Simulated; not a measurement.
# Calculated with an electronic-structure code: TaCuN₂, single run

input.yaml:

```yaml
crystal:
  lattice:
    - [3.084516, 0.0, 0.0]
    - [0.110674, 6.129894, 0.0]
    - [0.0, 0.0, 19.18755697]
  atoms:
    - { symbol: Ta, position: [0.03877, 0.641841, 0.55512377] }
    - { symbol: Cu, position: [0.542811, 0.096222, 0.55700457] }
    - { symbol: "N", position: [0.049462, 0.668212, 0.44299543], spin: 1.5 }
    - { symbol: "N", position: [0.553714, 0.444301, 0.5220627] }
kpoints:
  mp_grid: { grid: [1, 1, 1], shift: [0.5, 0.0, 0.0] }
magnetization:
  spin_polarized: true
scf:
  occupations: { method: fermi_dirac, width: 0.0244 }
  max_iter: 100
hamiltonian:
  pseudopotentials: { kind: paw }
  xc: r2scan
  hubbard: { projectors: atomic, sites: [{ species: Cu, l: d, u_eff: 6.04 }] }
efield:
  axis: 3
  dipole_correction: true
basis:
  ecutwfc: 500
output:
  forces: true
  stress: true
  eigenvalues: true
```

Launch command:

```bash
dft run input.yaml --threads 1 --pin off --max-ram 2560MiB --backend cpu --events-out ev --progress --plain --runs-dir out
```

Origin of the cell: a slab in vacuum, so it need not be a known compound.

Output (shortened):

```
Pseudopotentials: kind: paw
Pseudopotential: Ta, paw, valence charge 13, recommended cutoff 500 eV (meta_gga), Ta.paw
Pseudopotential: Cu, paw, valence charge 19, recommended cutoff 500 eV (meta_gga), Cu.paw
Pseudopotential: N, paw, valence charge 5, recommended cutoff 500 eV (meta_gga), N.paw
Functional definition: r2SCAN
  exchange = r2scan_x(k0 = k0, k1 = k1, a1 = a1)
  correlation = r2scan_c
Crystal: 4 atoms, lattice volume = 362.794 Å³
Basis set: ecut = 500 eV, 9229 PW (Γ), exchange–correlation on 96×180×576 points (64 copies of the dense FFT grid, shifted against one another)
Bands: 27, of which v1, the nominal top of the filled ones, is band 21 counted from 1 (20 counted from 0)
Symmetry: 1 space group operations
[… 11 lines left out …]
Initial density: superposition of atomic densities (neutral atoms: chi_scale 0, normalization atom)
Starting moments: Σ|m| = 1.5 μB on 1 of 4 sites
Functional: x = r2scan, c = r2scan; τ floored in thin density (d = 2e-4 eV/Å³)
SCF iter   1: F=—  HF=-17341.827472 eV  Δρ=4.84e-2  dr2=7.83e1  dr2_τ=6.17e-1  dr2_m=5.50e-1  M=0.000 μB ∫|m|=0.722 μB  p=0.000 e·Å  D=7.71e-8 V/Å  ΔV_dip=-0.00 eV  dr2_dipole=9.59e0  V_vac-E_F(+/−)=6.23/6.23 eV
SCF iter   2: F=—  HF=-17347.177373 eV  Δρ=6.30e-2  dr2=1.43e2  dr2_τ=2.25e0  dr2_m=5.53e-1  M=0.000 μB ∫|m|=0.391 μB  p=0.890 e·Å  D=4.44e-1 V/Å  ΔV_dip=-8.52 eV  dr2_dipole=1.98e1  V_vac-E_F(+/−)=1.72/10.23 eV  defer=4 […]
SCF iter   3: F=—  HF=-17334.376198 eV  Δρ=1.52e-2  dr2=1.51e0  dr2_τ=5.84e-1  dr2_m=7.02e-2  M=0.000 μB ∫|m|=1.426 μB  p=0.342 e·Å  D=1.70e-1 V/Å  ΔV_dip=-3.27 eV  dr2_dipole=3.50e-2  V_vac-E_F(+/−)=4.30/7.57 eV  defer=1 […]
SCF iter   4: F=—  HF=-17334.684363 eV  Δρ=1.19e-2  dr2=7.34e-1  dr2_τ=8.40e-3  dr2_m=5.52e-2  M=0.000 μB ∫|m|=1.646 μB  p=0.380 e·Å  D=1.89e-1 V/Å  ΔV_dip=-3.64 eV  dr2_dipole=7.64e-3  V_vac-E_F(+/−)=4.02/7.66 eV  defer=3 […]
[… 35 lines left out …]
SCF iter  40: F=-17335.362874 eV  HF=-17335.362874 eV  Δρ=5.79e-6  dr2=2.43e-8  dr2_τ=1.42e-9  dr2_m=8.34e-8  M=0.000 μB ∫|m|=3.975 μB  p=0.501 e·Å  D=2.50e-1 V/Å  ΔV_dip=-4.79 eV  dr2_dipole=5.76e-11 […]
SCF iter  41: F=-17335.362875 eV  HF=-17335.362874 eV  Δρ=2.93e-6  dr2=4.67e-9  dr2_τ=5.37e-10  dr2_m=2.53e-8  M=0.000 μB ∫|m|=3.975 μB  p=0.501 e·Å  D=2.50e-1 V/Å  ΔV_dip=-4.79 eV  dr2_dipole=9.51e-11 […]
SCF iter  42: F=-17335.362875 eV  HF=-17335.362875 eV  Δρ=1.81e-6  dr2=2.72e-9  dr2_τ=1.65e-10  dr2_m=7.76e-9  M=0.000 μB ∫|m|=3.975 μB  p=0.501 e·Å  D=2.50e-1 V/Å  ΔV_dip=-4.79 eV  dr2_dipole=6.50e-12 […]
SCF iter  43: F=-17335.362875 eV  HF=-17335.362875 eV  Δρ=1.17e-6  dr2=8.33e-10  dr2_τ=7.38e-11  dr2_m=3.29e-9  M=0.000 μB ∫|m|=3.976 μB  p=0.501 e·Å  D=2.50e-1 V/Å  ΔV_dip=-4.79 eV  dr2_dipole=7.16e-13 […]
WARN: the net moment that the starting moments add up to was not kept: the SCF closed with a net magnetisation of 2.1e-11 μB in size, at most 0.1 of the 1.5 μB that the starting moments add up to as vectors. […]
SCF 1 converged in 43 iterations: F = -17335.362875 eV  dr2 = 8.33e-10
this state was not tested for a lower state beside it, because the mixer in use, unlike msr1, does not test its closes by its own steps (another_mixer; see scf.mixing.algorithm and scf.lower_state_search)
SCF converged after 43 iterations
Magnetization: 0.0000 μB (21.0000 up, 21.0000 down)
Absolute magnetization: 3.9904 μB (∫|ρ↑−ρ↓|, with the PAW one-centre terms)
Spin contamination: 1.5533 ħ² per cell (⟨S²⟩ above its minimum at these occupations)
Per-site moments (μB) at R_I (Å): [(-0.436993, 0.842661), (-0.034900, 0.923054), (1.341184, 0.890106), (0.199157, 0.842661)]
[… 30 lines left out …]
  atom   1  Ta     0.038041     2.525610    -4.706089
  atom   2  Cu     0.030130     0.668135    -1.343013
  atom   3  N     -0.052371     0.847759     4.294655
  atom   4  N     -0.015897    -4.041485     1.754173
  max |Σ_I F_I| component: 2.74e-4 eV/Å
--- Stress (GPa, compression-positive) ---
        0.467283      -0.168138       0.054599
       -0.168134      -3.819348       0.337333
        0.054592       0.337333      -4.595000
  P = ⅓ Tr σ = -2.6490 GPa (-26.490 kbar)
Occupation matrices written to <dir>
```

What is wrong with this input?

It holds one k-point for a small cell: `kpoints.mp_grid.grid` typed as [1, 1, 1]. The calculation finished and met its thresholds. Its numbers aren't properties of the system.

The run took 95 s on 1 thread of Intel(R) Xeon(R) 6975P-C (Granite Rapids) (shared host), peak memory 1.2 GiB, from the program's own first density.
